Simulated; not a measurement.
A run on Al₄Sb₃P as one 8-atom ordering (P-43m) on the zincblende lattice left the output below. The start is a rough guess from atomic radii.

The cell given to it:
```
CELL_PARAMETERS angstrom
5.72096 0.00000 0.00000
0.00000 5.72096 0.00000
0.00000 0.00000 5.72096
ATOMIC_POSITIONS crystal
P 0.00000 0.00000 0.00000
Al 0.75000 0.75000 0.75000
Sb 0.50000 0.50000 0.00000
Al 0.25000 0.25000 0.75000
Sb 0.50000 0.00000 0.50000
Al 0.25000 0.75000 0.25000
Sb 0.00000 0.50000 0.50000
Al 0.75000 0.25000 0.25000
```

Main lines of the log:
```
Functional definition: PBE
Crystal: 8 atoms, lattice volume = 187.244 Å³
Basis set: ecut = 420 eV, 3743 PW (Γ)
Bands: 39, of which v1, the nominal top of the filled ones, is band 31 counted from 1 (30 counted from 0)
Symmetry: 24 space group operations
Space group: P-43m (ITA 215)
k-points: 10 of 64 (time reversal used)
preconditioner: auto → Resta (q_TF=auto, 2.269 Å⁻¹)  ε∞=4.6  [insulator: Δε(μ)=0.678 eV  σ=0.020 eV  ℏωp=15.4 eV]
SCF 1 converged in 6 iterations: F = -22359.176558 eV  dr2 = 6.34e-8
relax step 1: F+E_penalty+E_count = -22359.17655828 eV  max|allowed force component| = 1.252e0 eV/Å  Δτ_max = 0.0000 Å  P = +14.338 GPa  Ω = 187.244 Å³
SCF 2 converged in 7 iterations: F = -22361.017914 eV  dr2 = 1.09e-7
relax step 2: F+E_penalty+E_count = -22361.01791404 eV  max|allowed force component| = 1.072e-1 eV/Å  Δτ_max = 0.1613 Å  P = +1.073 GPa  Ω = 215.985 Å³
SCF 3 converged in 5 iterations: F = -22361.036109 eV  dr2 = 1.20e-7
relax step 3: F+E_penalty+E_count = -22361.03610927 eV  max|allowed force component| = 4.499e-3 eV/Å  Δτ_max = 0.0164 Å  P = +0.254 GPa  Ω = 219.101 Å³
SCF 4 converged in 4 iterations: F = -22361.036692 eV  dr2 = 8.36e-8
relax step 4: F+E_penalty+E_count = -22361.03669224 eV  max|allowed force component| = 2.981e-3 eV/Å  Δτ_max = 0.0001 Å  P = +0.027 GPa  Ω = 219.967 Å³
SCF 5 converged in 6 iterations: F = -22361.049290 eV  dr2 = 5.02e-11
relax step 5: F+E_penalty+E_count = -22361.04928981 eV  max|allowed force component| = 3.338e-3 eV/Å  Δτ_max = 0.0000 Å  P = +0.096 GPa  Ω = 219.967 Å³  (SCF on a basis re-selected at this cell)
SCF 6 converged in 4 iterations: F = -22361.049333 eV  dr2 = 1.66e-8
relax step 6: F+E_penalty+E_count = -22361.04933299 eV  max|allowed force component| = 7.151e-5 eV/Å  Δτ_max = 0.0004 Å  P = +0.003 GPa  Ω = 220.328 Å³
SCF 7 converged in 7 iterations: F = -22361.049436 eV  dr2 = 3.74e-12
relax step 7: F+E_penalty+E_count = -22361.04943633 eV  max|allowed force component| = 7.652e-5 eV/Å  Δτ_max = 0.0000 Å  P = +0.003 GPa  Ω = 220.328 Å³  (SCF on a basis re-selected at this cell)
SCF converged after 7 iterations
Free energy (F): -22361.049436 eV
Fermi energy:    6.224266 eV
--- Per-component energies (eV) ---
  E_band       = -622.904312
  E_kinetic    = 779.484734
  E_local      = -6157.368430
  E_nonlocal   = 1166.345106
  E_hartree    = 2783.110779
  E_xc         = -632.299610
  E_vxc        = -460.997150
  E_paw        = -16170.840750
  E_vpaw       = -1516.590011
  E_ewald      = -4129.481255
--- Stress (GPa, compression-positive) ---
        0.002834       0.000000       0.000000
        0.000000       0.002834       0.000000
        0.000000       0.000000       0.002834
  P = ⅓ Tr σ = 0.0028 GPa (0.028 kbar)
--- Relaxed structure (5 steps of the walk, 5 accepted, 2 SCFs on fresh bases) ---
  F+E_penalty+E_count = -22361.04943633 eV   max|allowed force component| = 7.652e-5 eV/Å
  cell:  # Å, volume = 220.3284 Å³
    - [6.039813, 0.000000, 0.000000]
    - [0.000000, 6.039813, 0.000000]
    - [0.000000, 0.000000, 6.039813]
  atoms:
    - { symbol: P, position: [0.000000, 0.000000, 0.000000] }
    - { symbol: Al, position: [0.764648, 0.764648, 0.764648] }
    - { symbol: Sb, position: [0.500000, 0.500000, 0.000000] }
    - { symbol: Al, position: [0.235352, 0.235352, 0.764648] }
    - { symbol: Sb, position: [0.500000, 0.000000, 0.500000] }
    - { symbol: Al, position: [0.235352, 0.764648, 0.235352] }
    - { symbol: Sb, position: [0.000000, 0.500000, 0.500000] }
    - { symbol: Al, position: [0.764648, 0.235352, 0.235352] }
```

**Question.** Which of these blocks stood in the input: relax, gw, phonons, dielectric, magnetization (spin_orbit)?

**Answer.** relax. The relax steps with a changing cell volume need the relax block with cell.

**Question.** Which k mesh was typed?

**Answer.** 4×4×4, Γ-centred.

**Question.** How were the bands filled?

**Answer.** With smearing of width σ = 0.02 eV (Fermi-Dirac in this run).

Run as `dft run input.yaml --threads 2 --pin off --max-ram 20275MiB --backend cpu --events-out ev --progress --plain --runs-dir out`. Wall time 16 s on 2 threads of AMD EPYC 7R13 Processor (Zen 3), with other jobs on the host, load about 1.4 per core; peak host memory 0.69 GiB.

The cell comes from a prototype generator: it can be a known phase or a hypothetical one. Spin polarisation is off.
